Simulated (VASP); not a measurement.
# ZnCdTe2 (R3m) in VASP: single point with PBEsol

Aim: the single point of ZnCdTe2 with PBEsol.

All numbers are computed with VASP 6.6.1; they aren't measurements. Logs are shortened: lines on timing, memory, paths and dates and some standing lists are left out, and cuts for length are marked.

## (1) The structure

It takes space group R3m (No. 160, trigonal). The conventional cell has a = 4.449 Å, b = 4.449 Å, c = 43.596 Å, α = 90.00°, β = 90.00°, γ = 120.00°. Zn (site symmetry 3m) is surrounded by 4 Te at 2.72 Å. Zn (site symmetry 3m) has 4 Te at 2.72 Å as nearest neighbours. Around Cd (site symmetry 3m) lie 4 Te at 2.72 Å. Cd (site symmetry 3m) has 4 Te at 2.72 Å as nearest neighbours. Around Te (site symmetry 3m) lie 4 Zn at 2.72 Å. Te (site symmetry 3m) is surrounded by 3 Zn at 2.72 Å and 1 Cd at 2.72 Å. Around Te (site symmetry 3m) lie 4 Cd at 2.72 Å. Around Te (site symmetry 3m) lie 3 Cd at 2.72 Å and 1 Zn at 2.72 Å.

The cell comes from a database or a generator and needn't be the stable form of this composition.

## (2) Single point, PBEsol

INCAR reads:

```
SYSTEM = ZnCdTe2
PREC     = Accurate       ! precision mode
ENCUT    = 520            ! plane-wave cutoff, eV
EDIFF    = 1E-6           ! SCF threshold, eV
ISMEAR   = 0              ! smearing method
SIGMA    = 0.1            ! smearing width, eV
LREAL    = .FALSE.        ! projectors in reciprocal space
LASPH    = .TRUE.         ! aspherical terms in the spheres
NELM     = 100            ! most SCF steps
ALGO     = Fast           ! electronic algorithm
ISIF     = 2              ! what is computed and relaxed
LWAVE    = .FALSE.        ! write WAVECAR
LCHARG   = .FALSE.        ! write CHGCAR
GGA      = PS             ! functional
NBANDS   = 46             ! bands
```

KPOINTS reads:

```
regular mesh
0
G
  6 6 6
  0 0 0
```

POSCAR reads:

```
ZnCdTe2
1.0
    0.0000000000      3.1462500000      3.1462500000
    3.1462500000      0.0000000000      3.1462500000
   12.5850000000     12.5850000000      0.0000000000
Zn Cd Te
2 2 4
Direct
    0.0000000000      0.0000000000      0.0000000000
    0.0000000000      0.0000000000      0.2500000000
    0.0000000000      0.0000000000      0.5000000000
    0.0000000000      0.0000000000      0.7500000000
    0.2500000000      0.2500000000      0.0625000000
    0.2500000000      0.2500000000      0.3125000000
    0.2500000000      0.2500000000      0.5625000000
    0.2500000000      0.2500000000      0.8125000000
```

Potentials or basis: VASP PAW PBE potentials, release 64 (Zn, Cd, Te).

On the command line:

```
$ cat potpaw_PBE.64/Zn/POTCAR potpaw_PBE.64/Cd/POTCAR potpaw_PBE.64/Te/POTCAR > POTCAR
$ mpirun -np 1 vasp_std > vasp.out
```

OUTCAR:

```text
SYSTEM = ZnCdTe2
   PREC = Accurate
   ENCUT = 520
   EDIFF = 1E-6
   ISMEAR = 0
   LREAL = .FALSE.
   LASPH = .TRUE.
   NELM = 100
   ISIF = 2
   GGA = PS

 ion  position               nearest neighbor table
   1  0.000  0.000  0.000-   5 2.72   8 2.72   5 2.72   5 2.72
   2  0.000  0.000  0.250-   5 2.72   6 2.72   6 2.72   6 2.72
   3  0.000  0.000  0.500-   6 2.72   7 2.72   7 2.72   7 2.72
   4  0.000  0.000  0.750-   7 2.72   8 2.72   8 2.72   8 2.72
   5  0.250  0.250  0.062-   1 2.72   1 2.72   1 2.72   2 2.72
   6  0.250  0.250  0.312-   2 2.72   2 2.72   2 2.72   3 2.72
   7  0.250  0.250  0.562-   3 2.72   3 2.72   3 2.72   4 2.72
   8  0.250  0.250  0.812-   4 2.72   4 2.72   1 2.72   4 2.72

  LATTYP: Found a trigonal (rhomboedric) cell.
 ALAT       =    14.7572205843
 COS(alpha) =     0.9545454545

  Lattice vectors:

 A1 = (   9.4387500000,   9.4387500000,  -6.2925000000)
 A2 = (   9.4387500000,   6.2925000000,  -9.4387500000)
 A3 = (   6.2925000000,   9.4387500000,  -9.4387500000)

Analysis of symmetry for initial positions (statically):
=====================================================================
 Subroutine PRICEL returns:
 Original cell was already a primitive cell.

 Routine SETGRP: Setting up the symmetry group for a
 trigonal (rhombohedral) supercell.

 Subroutine GETGRP returns: Found  6 space group operations
 (whereof  6 operations were pure point group operations)
 out of a pool of 12 trial point group operations.

The static configuration has the point symmetry C_3v.

Analysis of symmetry for dynamics (positions and initial velocities):
=====================================================================
 Subroutine PRICEL returns:
 Original cell was already a primitive cell.

 Routine SETGRP: Setting up the symmetry group for a
 trigonal (rhombohedral) supercell.

 Subroutine GETGRP returns: Found  6 space group operations
 (whereof  6 operations were pure point group operations)
 out of a pool of 12 trial point group operations.

The dynamic configuration has the point symmetry C_3v.

 Subroutine INISYM returns: Found  6 space group operations
 (whereof  6 operations are pure point group operations),
 and found     1 'primitive' translations

----------------------------------------------------------------------------------------

                                     Primitive cell

  volume of cell :     249.1550

  direct lattice vectors                    reciprocal lattice vectors
     0.000000000  3.146250000  3.146250000    -0.158919348  0.158919348  0.158919348
     3.146250000  0.000000000  3.146250000     0.158919348 -0.158919348  0.158919348
    12.585000000 12.585000000  0.000000000     0.039729837  0.039729837 -0.039729837

  length of vectors
     4.449469421  4.449469421 17.797877682     0.275256386  0.275256386  0.068814096

  position of ions in fractional coordinates (direct lattice)
     0.000000000  0.000000000  0.000000000
     0.000000000  0.000000000  0.250000000
     0.000000000  0.000000000  0.500000000
     0.000000000  0.000000000  0.750000000
     0.250000000  0.250000000  0.062500000
     0.250000000  0.250000000  0.312500000
     0.250000000  0.250000000  0.562500000
     0.250000000  0.250000000  0.812500000

  ion indices of the primitive-cell ions
   primitive index   ion index
                 1           1
                 2           2
                 3           3
                 4           4
                 5           5
                 6           6
                 7           7
                 8           8

----------------------------------------------------------------------------------------

 KPOINTS: regular mesh

Automatic generation of k-mesh.
 Grid dimensions read from file:
 generate k-points for:    6    6    6

 Generating k-lattice:

  Cartesian coordinates                     Fractional coordinates (reciprocal lattice)
    -0.026486558  0.026486558  0.026486558     0.166666667  0.000000000  0.000000000
     0.026486558 -0.026486558  0.026486558     0.000000000  0.166666667  0.000000000
     0.006621640  0.006621640 -0.006621640     0.000000000  0.000000000  0.166666667

  Length of vectors
     0.045876064  0.045876064  0.011469016

  Shift w.r.t. Gamma in fractional coordinates (k-lattice)
     0.000000000  0.000000000  0.000000000

 Subroutine IBZKPT returns following result:
 ===========================================

 Found     32 irreducible k-points:

 Following reciprocal coordinates:
            Coordinates               Weight
  0.000000  0.000000  0.000000      1.000000
  0.166667  0.000000  0.000000      6.000000
  0.333333  0.000000  0.000000      6.000000
  0.500000  0.000000  0.000000      3.000000
  0.166667  0.166667  0.000000      6.000000
  0.333333  0.166667  0.000000     12.000000
[... 16 lines left out ...]
  0.500000  0.333333  0.166667     12.000000
 -0.333333  0.333333  0.166667      6.000000
 [... further k-points ...]
   k-points           NKPTS =     32   k-points in BZ     NKDIM =     32   number of bands    NBANDS=     46
   number of dos      NEDOS =    301   number of ions     NIONS =      8
   total plane-waves  NPLWV = 181440
   dimension x,y,z NGX =    36 NGY =   36 NGZ =  140
   dimension x,y,z NGXF=    72 NGYF=   72 NGZF=  280
   ions per type =               2   2   4
   NGX,Y,Z   is equivalent  to a cutoff of  13.45, 13.45, 13.08 a.u.
   NGXF,Y,Z  is equivalent  to a cutoff of  26.90, 26.90, 26.15 a.u.
 SYSTEM =  ZnCdTe2
   PREC   = accura    normal or accurate (medium, high low for compatibility)
   ISTART =      0    job   : 0-new  1-cont  2-samecut
   ICHARG =      2    charge: 1-file 2-atom 10-const
   ISPIN  =      1    spin polarized calculation?
   LNONCOLLINEAR =      F non collinear calculations
   LSORBIT =      F    spin-orbit coupling
   LASPH  =      T    aspherical Exc in radial PAW
   ENCUT  =  520.0 eV  38.22 Ry    6.18 a.u.   8.27  8.27 33.09*2*pi/ulx,y,z
   NELM   =    100;   NELMIN=  2; NELMDL= -5     # of ELM steps
   EDIFF  = 0.1E-05   stopping-criterion for ELM
   LREAL  =      F    real-space projection
   EDIFFG = 0.1E-04   stopping-criterion for IOM
   NSW    =      0    number of steps for IOM
   IBRION =     -1    ionic relax: 0-MD 1-quasi-New 2-CG
   NFREE  =      0    steps in history (QN), initial steepest desc. (CG)
   ISIF   =      2    stress and relaxation
   ISYM   =      2    0-nonsym 1-usesym 2-fastsym
   POTIM  = 0.5000    time-step for ionic-motion
   TEBEG  =    0.0;   TEEND  =   0.0 temperature during run
   PSTRESS=    0.0 pullay stress
   NELECT =      72.0000    total number of electrons
   NUPDOWN=      -1.0000    fix difference up-down
   EMIN   =  10.00;   EMAX   =-10.00  energy-range for DOS
   EFERMI =   0.00;   METHOD = LEGACY
   ISMEAR =     0;   SIGMA  =   0.10  broadening in eV -4-tet -1-fermi 0-gaus
   EFERMI_NEDOS =   21; number of points for ismear=-14 and -15
   IALGO  =     68    algorithm
   IMIX   =      4    mixing-type and parameters
     AMIX     =   0.40;   BMIX     =  1.00
     AMIX_MAG =   1.60;   BMIX_MAG =  1.00
  volume/ion in A,a.u.               =      31.14       210.17
  Fermi-wavevector in a.u.,A,eV,Ry     =   1.082337  2.045320 15.938586  1.171453
  Thomas-Fermi vector in A             =   2.218376
   LORBIT       =      0    0 simple, 1 ext, 2 COOP (PROOUT), +10 PAW based schemes
   GGA     = PS    functional components
   LHFCALC =     F    Hartree Fock is set to
   AEXX    =    0.0000 exact exchange contribution
   IVDW    =     0    specifies the selected vdW correction
   LEPSILON=     F    determine dielectric tensor
   LRPA    =     F    only Hartree local field effects (RPA)
 non-spin polarized calculation
 RMM-DIIS sequential band-by-band and
 Gauss-broadening in eV      SIGMA  =   0.10
  energy-cutoff  :      520.00
  volume of cell :      249.16
 maximum number of plane-waves:      6738
 NGX is ok and might be reduce to    36
   NGX = 17   NGY = 17   NGZ = 67

 number of electron      71.9999995 magnetization

 Free energy of the ion-electron system (eV)
  ---------------------------------------------------
  ext. energy  EPLUGINS =         0.00000000
  ---------------------------------------------------
  free energy    TOTEN  =       -22.43963051 eV

  energy without entropy =      -22.43963051  energy(sigma->0) =      -22.43963051

 E-fermi :   3.0596     XC(G=0):  -8.9550

 val. band max:        2.6590837084   @ k =   0.0000   0.0000   0.0000
 cond. band min:       3.4422609687   @ k =   0.0000   0.0000   0.0000
 fundamental gap:      0.7831772603
 Fermi energy:         3.0595665664

 k-point     1 :       0.0000    0.0000    0.0000
  band No.  band energies     occupation
      1      -8.9297      2.00000
      2      -8.6447      2.00000
      3      -8.5813      2.00000
      4      -8.2018      2.00000
      5      -5.8539      2.00000
      6      -5.8539      2.00000
[... 38 lines left out ...]
     45       7.5661      0.00000
     46       7.7163      0.00000

 k-point     2 :       0.1667    0.0000    0.0000
  band No.  band energies     occupation
      1      -8.8128      2.00000
      2      -8.5928      2.00000
      3      -8.4450      2.00000
      4      -8.1242      2.00000
      5      -5.8270      2.00000
      6      -5.8022      2.00000
[... 38 lines left out ...]
     45       7.4396      0.00000
     46       7.6659      0.00000

 k-point     3 :       0.3333    0.0000    0.0000
  band No.  band energies     occupation
      1      -8.5902      2.00000
      2      -8.4046      2.00000
      3      -8.2249      2.00000
      4      -7.9484      2.00000
      5      -5.7791      2.00000
      6      -5.7591      2.00000
[... 38 lines left out ...]
     45       7.8316      0.00000
     46       8.9573      0.00000

 k-point     4 :       0.5000    0.0000    0.0000
  band No.  band energies     occupation
      1      -8.4829      2.00000
      2      -8.3149      2.00000
      3      -8.0855      2.00000
      4      -7.8579      2.00000
      5      -5.7599      2.00000
      6      -5.7471      2.00000
[... 920 lines left out ...]
     45       7.8772      0.00000
     46       8.1006      0.00000

 k-point    23 :       0.5000    0.3333    0.1667
  band No.  band energies     occupation
      1      -8.4844      2.00000
      2      -8.3167      2.00000
      3      -8.0894      2.00000
      4      -7.8580      2.00000
      5      -5.7631      2.00000
      6      -5.7324      2.00000
[... 38 lines left out ...]
     45       8.2849      0.00000
     46       8.6584      0.00000

 k-point    24 :      -0.3333    0.3333    0.1667
  band No.  band energies     occupation
      1      -8.4327      2.00000
      2      -8.2801      2.00000
      3      -8.0109      2.00000
      4      -7.8146      2.00000
      5      -5.7552      2.00000
      6      -5.7150      2.00000
[... 38 lines left out ...]
     45       8.4614      0.00000
     46       8.6017      0.00000

 [... further k-points ...]

------------------------ aborting loop because EDIFF is reached ----------------------------------------

  FORCE on cell =-STRESS in cart. coord.  units (eV):
  Direction    XX          YY          ZZ          XY          YZ          ZX
  --------------------------------------------------------------------------------------
  -------------------------------------------------------------------------------------
  Total        0.5898650      0.5898650      0.5898650     -0.0410250      0.0410250      0.0410250
  in kB        3.7930933      3.7930933      3.7930933     -0.2638092      0.2638092      0.2638092
  external PRESSURE =       3.7930933 kB  Pullay stress =       0.0000000 kB

 VOLUME and BASIS-vectors are now :
 -----------------------------------------------------------------------------
  energy-cutoff  :      520.00
  volume of cell :      249.16
      direct lattice vectors                 reciprocal lattice vectors
     0.000000000  3.146250000  3.146250000    -0.158919348  0.158919348  0.158919348
     3.146250000  0.000000000  3.146250000     0.158919348 -0.158919348  0.158919348
    12.585000000 12.585000000  0.000000000     0.039729837  0.039729837 -0.039729837

 POSITION                                       TOTAL-FORCE (eV/Angst)
 -----------------------------------------------------------------------------------
      0.00000      0.00000      0.00000         0.000859      0.000859     -0.000859
      3.14625      3.14625      0.00000        -0.028707     -0.028707      0.028707
      6.29250      6.29250      0.00000        -0.007017     -0.007017      0.007017
      9.43875      9.43875      0.00000         0.028718      0.028718     -0.028718
      1.57313      1.57313      1.57313        -0.000952     -0.000952      0.000952
      4.71938      4.71938      1.57313        -0.531667     -0.531667      0.531667
      7.86563      7.86563      1.57313         0.004458      0.004458     -0.004458
     11.01188     11.01188      1.57313         0.534308      0.534308     -0.534308
 -----------------------------------------------------------------------------------
    total drift:                               -0.000036     -0.000036      0.000040

  FREE ENERGIE OF THE ION-ELECTRON SYSTEM (eV)
  ---------------------------------------------------
  free  energy   TOTEN  =       -22.4396305057 eV

  energy  without entropy=      -22.4396305055  energy(sigma->0) =      -22.43963051
```

It took 7.1 min on 1 thread of Intel Xeon Platinum 8488C (Sapphire Rapids), shared host; peak memory 0.64 GiB.

What came out:

| Quantity | Value |
| --- | --- |
| Free energy | -22.4396 eV |
| Pressure | 0.4 GPa |
| Largest force | 0.925 eV/Å |
| Band gap on the k mesh | 0.78 eV, direct |

Forces in eV/Å, atoms in the order of the input:
```
Zn   0.001  0.001 -0.001
Zn  -0.029 -0.029  0.029
Cd  -0.007 -0.007  0.007
Cd   0.029  0.029 -0.029
Te  -0.001 -0.001  0.001
Te  -0.532 -0.532  0.532
Te   0.004  0.004 -0.004
Te   0.534  0.534 -0.534
```

Caveat: the PAW data sets were made with another functional, which shifts forces and pressure a little; spin-orbit coupling is left out, which moves the levels of the heavy elements. As with any semilocal functional, this PBEsol gap is likely too small.
